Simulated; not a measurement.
Method: DFT PBE, scalar-relativistic, plane waves, PAW. Settings: cutoff 420 eV, Γ-centred meshes spaced at most about 0.3 Å⁻¹ (2π included), Gaussian smearing. No spin polarisation.

Each guess is relaxed in cell and atoms at zero pressure, on a coarse mesh first where it starts far from rest and then on a converged one. The steps can't lower the symmetry of the start, but it can rise. Energies are static (0 K, no zero-point motion).

Two unrelaxed guesses for Sn2Ge3Te5:

A.

```yaml
crystal:
  lattice:
    - [-2.16452, 2.16452, 15.30544]
    - [2.16452, -2.16452, 15.30544]
    - [2.16452, 2.16452, -15.30544]
  atoms:
    - { symbol: Sn, position: [0.90000, 0.90000, 0.00000] }
    - { symbol: Sn, position: [0.10000, 0.10000, 0.00000] }
    - { symbol: Ge, position: [0.70000, 0.70000, 0.00000] }
    - { symbol: Ge, position: [0.30000, 0.30000, 0.00000] }
    - { symbol: Ge, position: [0.50000, 0.50000, 0.00000] }
    - { symbol: Te, position: [0.80000, 0.80000, 0.00000] }
    - { symbol: Te, position: [0.40000, 0.40000, 0.00000] }
    - { symbol: Te, position: [0.00000, 0.00000, 0.00000] }
    - { symbol: Te, position: [0.60000, 0.60000, 0.00000] }
    - { symbol: Te, position: [0.20000, 0.20000, 0.00000] }
```

B.

```yaml
crystal:
  lattice:
    - [7.52100, -2.11254, 0.00000]
    - [7.52100, 2.11254, 0.00000]
    - [-5.24395, 0.00000, 9.02647]
  atoms:
    - { symbol: Sn, position: [0.20622, 0.20622, 0.80156] }
    - { symbol: Sn, position: [0.60622, 0.60622, 0.40156] }
    - { symbol: Ge, position: [0.00622, 0.00622, 0.00156] }
    - { symbol: Ge, position: [0.80622, 0.80622, 0.20156] }
    - { symbol: Ge, position: [0.40622, 0.40622, 0.60156] }
    - { symbol: Te, position: [0.57698, 0.57698, 0.89424] }
    - { symbol: Te, position: [0.37698, 0.37698, 0.09424] }
    - { symbol: Te, position: [0.17698, 0.17698, 0.29424] }
    - { symbol: Te, position: [0.97698, 0.97698, 0.49424] }
    - { symbol: Te, position: [0.77698, 0.77698, 0.69424] }
```

Question: Where do they end, and which end is lower?

Answer: B ends lower, by 24 meV/atom. A: I4/mmm at 28.7 Å³/atom → I4/mmm at 29.6 Å³/atom; B: Cm at 28.7 Å³/atom → Cm at 30.3 Å³/atom. Counting Te atoms around Ge and Sn (those within 1.25 times the shortest such distance or 1.15 times the sum of covalent radii, 1.27 where that leaves under three; a plus sign parts nearer from farther groups; the shortest distance is added where it exceeds 1.18 times the sum of covalent radii; a slash parts the counts of unlike sites), the end of A has Sn 6, Ge 6/6 from 3.1 Å and the end of B has Sn 3+3/6, Ge 3+3/6. End of A. Conventional cell: a = 4.378 Å, c = 30.919 Å. Sn has 6 Te at 3.10–3.19 Å; around Ge on a site of symmetry 4mm lie 1 Te at 2.91 Å and 5 Te at 3.10–3.18 Å; around Te on a site of symmetry 4mm lie 1 Ge at 2.91 Å, 4 Ge at 3.10 Å and 1 Sn at 3.19 Å; 3 more sites not described. End of B. Conventional cell: a = 15.015 Å, b = 4.345 Å, c = 10.653 Å, β = 119.4°. Around Sn on its first site lie 3 Te at 3.01–3.05 Å and 3 Te at 3.35–3.39 Å; Ge on its first site has 3 Te at 2.86–2.89 Å and 3 Te at 3.26–3.30 Å; Te on its first site is surrounded by 3 Ge at 2.86–2.89 Å, 2 Sn at 3.35 Å and 1 Ge at 3.48 Å; 7 more sites not described.

Cells without such a test can be saddle points. Shaken at random and relaxed again, the end of B came back. These runs have no spin–orbit coupling, which can matter for Te.
